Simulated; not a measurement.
**EuAg: Ag vacancy**

Computed with a plane-wave PAW code (scalar-relativistic, PAW set soft_2): PBE, collinear spin, 420 eV cutoff, k-mesh 3×3×3.

The relaxed host crystal (no gap at this level of theory):

```
Eu Ag
1.0
     7.86201    0.00000    0.00000
     0.00000    4.80591    0.00000
     0.00000    0.00000    6.17903
Eu Ag
4 4
Direct
  0.82078 0.25000 0.13464
  0.32078 0.25000 0.36536
  0.17922 0.75000 0.86536
  0.67922 0.75000 0.63464
  0.96269 0.25000 0.63026
  0.46269 0.25000 0.86974
  0.03731 0.75000 0.36974
  0.53731 0.75000 0.13026
```

Supercell of 16 atoms, rows of the matrix [[0,1,1],[0,1,-1],[-1,0,0]] times the cell vectors; Ag vacancy at (0.963, 0.250, 0.630) in fractions of the cell above. Atoms are relaxed at the host's cell, from a start shaken by 0.05 Å near the defect. The cell loses 1 of its 8 Ag, so this is a heavily defective crystal.

Distances from the empty Ag site (Å), by shell of the perfect crystal:

```
shell      perfect crystal    relaxed, charge 0
 2 Ag                 2.95                 3.00
 7 Eu  3.28 (3.26 to 3.31)  3.28 (3.22 to 3.38)
```

```json
{"charge": "0", "moment of the cell (μB)": "57.21", "gap of the cell on the mesh (eV)": "0.00"}
```

At charge 0 the unpaired electrons sit on atoms with moments (μB): 8 Eu of 6.84.

Formation energy of the neutral defect: 0.89 eV, taking atoms from and to the elements' standard states (no corrections for gases), so it belongs to those chemical potentials alone.

Caveats: 4f shell without a U, which puts 4f levels too near the Fermi level; open f or d shells may hold a state above the lowest; small supercell, so energies and levels can be off by tenths of an eV; one random start near the defect, so other minima are possible; the structure is a trial one, which the measured volume doesn't suit well.

Wall time of the runs, where recorded: PBE single point (16 atoms), 47 s; PBE cell relaxation (2 runs, 8 atoms), 2.5 to 3.5 min each; PBE relaxation (15 atoms), 5.8 min. They ran on 8 threads of Arm Neoverse V2. Launch command: `dft run input.yaml --threads 8 --pin off --max-ram 14336MiB --backend cpu --events-out ev --progress --plain --runs-dir out`. The times give a sense of scale, and aren't a controlled comparison. The machines were shared, and the program was a development build.
